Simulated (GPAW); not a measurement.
The system is CeS.

```
CELL_PARAMETERS angstrom
0.00000 2.88300 2.88300
2.88300 0.00000 2.88300
2.88300 2.88300 0.00000
ATOMIC_POSITIONS crystal
Ce 0.50000 0.50000 0.50000
S 0.00000 0.00000 0.00000
```

The cell comes from a database or a generator and needn't be the stable form of this composition.

Base run:

```yaml
Program: GPAW 26.7.0
Functional: PBE
Potentials_or_basis: GPAW PAW data sets (gpaw-data 1.2.1)
Cutoff: 600 eV
Basis: pw
k_mesh: 6 × 6 × 6
Occupations: gaussian, width 0.05 eV
Spin: collinear spin, ferromagnetic start
Starting_moments: "[1.0, 0.0] μB"
Hubbard_terms: Ce f U = 1 eV
```

Its results: band gap on the k mesh none (metal or under the smearing width); pressure -2.7 GPa; net moment 0.91 μB per cell; site moments Ce +0.72; S -0.02 μB.

**Question.** The run is repeated on the same cell with these changes: hubbard terms from Ce f U = 1 eV to Ce f U = 8 eV. What comes out?

**Answer.** Band gap on the k mesh none (metal or under the smearing width); pressure -3.7 GPa; net moment 0.94 μB per cell; site moments Ce +0.70; S -0.02 μB.

Caveats: the cutoff is short for stress and forces, so pressures can be off by a GPa or more; one-centre terms of the f shell are cut off; the magnetic or orbital state may not be the lowest; spin-orbit coupling is left out, which moves the levels of the heavy elements.

Of two timed runs behind this (inputs of 2 atoms), the shorter took 32 s of wall time and the longer 64 s, on one thread of AMD EPYC 7R43 (Zen 3) or Intel Xeon Platinum 8488C (Sapphire Rapids). The hosts were shared with other jobs.
